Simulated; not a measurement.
Relaxing sodium (fcc)

Level of theory: DFT, PBEsol, plane waves (420 eV) with PAW, scalar-relativistic. (PAW data from PBE, frozen cores regenerated.)

k-point mesh 10×10×10, Fermi-Dirac smearing 0.1 eV, no spin polarisation. Cell and atoms relax.

Starting structure:

```
Na
1.0
     0.00000    2.66158    2.66158
     2.66158    0.00000    2.66158
     2.66158    2.66158    0.00000
Na
1
Direct
  0.00000 0.00000 0.00000
```

What cell does the relaxation end in?

Fm-3m with a = 5.259 Å; 36.36 Å³ per atom against 37.71 at the start (-3.6 %).

How much energy does the relaxation gain?

1.1 meV per atom.

The PBEsol relaxation behind this took 1.4 s of wall time on 2 threads of Arm Neoverse V2. The host was shared, and the program was a development build.
